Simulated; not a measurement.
**XPS core lines in Na2AlZnF7**

Cell: a COD entry, ions relaxed with PBE at fixed cell; a hole's nearest image is 7.1 Å away.

```cif
data_Na2AlZnF7
_symmetry_space_group_name_H-M 'Imma'
_symmetry_Int_Tables_number 74
_cell_length_a 7.0920
_cell_length_b 10.0920
_cell_length_c 7.3370
_cell_angle_alpha 90.000
_cell_angle_beta 90.000
_cell_angle_gamma 90.000
loop_
_atom_site_label
_atom_site_type_symbol
_atom_site_symmetry_multiplicity
_atom_site_Wyckoff_symbol
_atom_site_fract_x
_atom_site_fract_y
_atom_site_fract_z
Na1 Na 4 d 0.2500 0.2500 0.7500
Na3 Na 4 a 0.0000 0.0000 0.0000
Al5 Al 4 b 0.0000 0.0000 0.5000
Zn7 Zn 4 c 0.2500 0.2500 0.2500
F9 F 16 j 0.1873 0.3877 0.4383
F17 F 4 e 0.0000 0.2500 0.1207
F19 F 8 h 0.5000 0.9165 0.2239
```

One atom of each set is listed; the run and its k-mesh use a cell of 22 atoms with edges of 7.18, 7.18, 7.18 Å.

Level of theory: DFT, PBE, plane waves and PAW, scalar-relativistic, 420 eV cutoff, Γ-centred 4×4×4 k-points, fixed occupations.

Each value is a total-energy difference between the cell with one core hole and the ground state (ΔSCF), the electron removed. The valence electrons get no spin in the cell with the hole, so they can't polarise against the unpaired core electron; that puts absolute values high, by some tenths of an eV and in some cases by about 1 eV. These are bare differences without image correction or alignment, so only shifts between sites of one element carry meaning.

Question: How far do the Na 1s, F 1s lines of the distinct sites lie apart?

Answer: 

| line | atom | first shell | shift from the lowest of its kind (eV) |
| --- | --- | --- | --- |
| Na 1s | 1 | 8 F at 2.45–2.71 Å | 0.72 |
| Na 1s | 3 | 8 F at 2.19–2.67 Å | 0.00 |
| F 1s | 9 | 1 Al at 1.80 Å, 1 Zn at 2.01 Å, angle 140°; also 2 Na at 2.53–2.71 Å | 0.95 |
| F 1s | 17 | 2 Zn at 2.01 Å, angle 124°; also 4 Na at 2.67–3.25 Å | 0.00 |
| F 1s | 19 | 1 Al at 1.85 Å, 1 Na at 2.19 Å; also 2 Na at 2.45 Å | 0.58 |

Shifts between sites are good to a few tenths of an eV; absolute PBE values can be off by an eV or more. Multiplets, satellites and widths aren't calculated.

The run took 8.6 min of wall time (8.6 min of CPU time) and 0.94 GiB at its peak, on 1 thread of Arm Neoverse V2 (aarch64; 8 cores open to the job, memory cap 3.0 GiB, no GPU), a shared host with a load of 0.6 a core.
